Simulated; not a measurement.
YF3: from a trial structure to a relaxed crystal

All numbers below come from an electronic-structure code, DFT PBE, scalar-relativistic, plane waves, PAW.

The start puts YF3 on the sites of a reported LaBr3 cell (P6_3/m, No. 176), with Y in place of La, F in place of Br, at a guessed volume.

The final relaxation ran on this input, with the default PAW datasets:

```yaml
crystal:
  lattice:
    - [5.9543543318, 0.0, 0.0]
    - [-2.9771771659, 5.1566221145, 0.0]
    - [0.0, 0.0, 3.6043969576]
  atoms:
    - { symbol: "Y", position: [0.3333333333, 0.6666666667, 0.25] }
    - { symbol: "Y", position: [0.6666666667, 0.3333333333, 0.75] }
    - { symbol: F, position: [0.4069646043, 0.3220931861, 0.25] }
    - { symbol: F, position: [0.0848714182, 0.4069646043, 0.75] }
    - { symbol: F, position: [0.6779068139, 0.0848714182, 0.25] }
    - { symbol: F, position: [0.5930353957, 0.6779068139, 0.75] }
    - { symbol: F, position: [0.9151285818, 0.5930353957, 0.25] }
    - { symbol: F, position: [0.3220931861, 0.9151285818, 0.75] }
basis:
  ecutwfc: 420
kpoints:
  mp_grid: { grid: [6, 6, 6] }
hamiltonian:
  xc: pbe
scf:
  occupations: { method: gaussian, width: 0.02 }
output:
  forces: true
  stress: true
  eigenvalues: true
relax:
  adjacent_minimum: "off"
  f_tol: 0.01
  max_steps: 80
  cell: { stress_tol: 0.05 }
```

Launched as:

```bash
dft run input.yaml --threads 1 --pin off --max-ram 2560MiB --backend cpu --events-out ev --progress --plain --runs-dir out
```

It took 17 s on 1 thread of Intel(R) Xeon(R) 6975P-C (Granite Rapids) (shared host), peak memory 0.49 GiB.

End of the output:

```
SCF converged after 5 iterations
Free energy (F): -12563.771750 eV
Harris-Foulkes:  -12563.771750 eV  (|F-HF|=0.00e0)
Internal energy: -12563.771750 eV  (E = F + TS)
E sigma→0 (E₀):  -12563.771750 eV
Fermi energy:    7.362523 eV
--- Per-component energies (eV) ---
  E_band       = -448.702043
  E_kinetic    = 1850.683783
  E_local      = -5142.714014  (includes V_loc(G=0)·N_el)
  E_nonlocal   = 538.351072
  E_hartree    = 1912.156716
  E_xc         = -829.297350
  E_vxc        = -1016.748751  (∫ρ·V_xc dr)
  E_paw        = -6853.714331  (= ΣΔE_a)
  E_vpaw       = -502.600236  (= ΣTr[D̂ρ^β])
  E_aug_tail   = 0.012546  (compensation charges beyond the density's cutoff)
  E_ewald      = -4039.250172
  E_smearing   =  0.000000  (= −TS)
  E_closure    = 0.000000  (closes the sum)
  Σ components = -12563.771750   (vs F -12563.771750, Δ=0.00e0)
--- Forces (eV/Å), atoms counted from 1 ---
  atom   1  Y      0.00000000     0.00000000     0.00000000
  atom   2  Y      0.00000000     0.00000000     0.00000000
  atom   3  F     -0.00074988     0.00090756     0.00000000
  atom   4  F     -0.00116091    -0.00019564     0.00000000
  atom   5  F     -0.00041103    -0.00110320     0.00000000
  atom   6  F      0.00074988    -0.00090756     0.00000000
  atom   7  F      0.00116091     0.00019564     0.00000000
  atom   8  F      0.00041103     0.00110320     0.00000000
  max |Σ_I F_I| component: 5.42e-19 eV/Å
--- Stress (GPa, compression-positive) ---
       -0.033624       0.000000       0.000000
        0.000000      -0.033624       0.000000
        0.000000       0.000000      -0.003224
  P = ⅓ Tr σ = -0.0235 GPa (-0.235 kbar)
--- Relaxed structure (4 steps of the walk, 4 accepted, 1 SCFs on fresh bases) ---
  F+E_penalty+E_count = -12563.77175005 eV   max|allowed force component| = 1.161e-3 eV/Å   (the final SCF, on the basis selected at the relaxed cell)
  cell:  # Å, volume = 110.4147 Å³
    - [5.945733, 0.000000, 0.000000]
    - [-2.972866, 5.149156, 0.000000]
    - [0.000000, 0.000000, 3.606495]
  atoms:
    - { symbol: Y, position: [0.333333, 0.666667, 0.25] }
    - { symbol: Y, position: [0.666667, 0.333333, 0.75] }
    - { symbol: F, position: [0.406896, 0.322137, 0.25] }
    - { symbol: F, position: [0.084759, 0.406896, 0.75] }
    - { symbol: F, position: [0.677863, 0.084759, 0.25] }
    - { symbol: F, position: [0.593104, 0.677863, 0.75] }
    - { symbol: F, position: [0.915241, 0.593104, 0.25] }
    - { symbol: F, position: [0.322137, 0.915241, 0.75] }
```

Total energies depend on the potentials used, so only differences within one code and one set of settings carry meaning.

The result has space group P6_3/m (No. 176). Around Y lie 9 F at 2.30–2.35 Å; around F lie 3 Y at 2.30–2.35 Å, 4 F at 2.57–2.62 Å and 4 F at 2.85 Å.

Against the elements it lies at -4.109 eV/atom. Formation energies are uncorrected and refer to the elements' standard structures at the same level (F₂ as a molecule).

Symmetry constrained the relaxation, so the result can be a saddle point.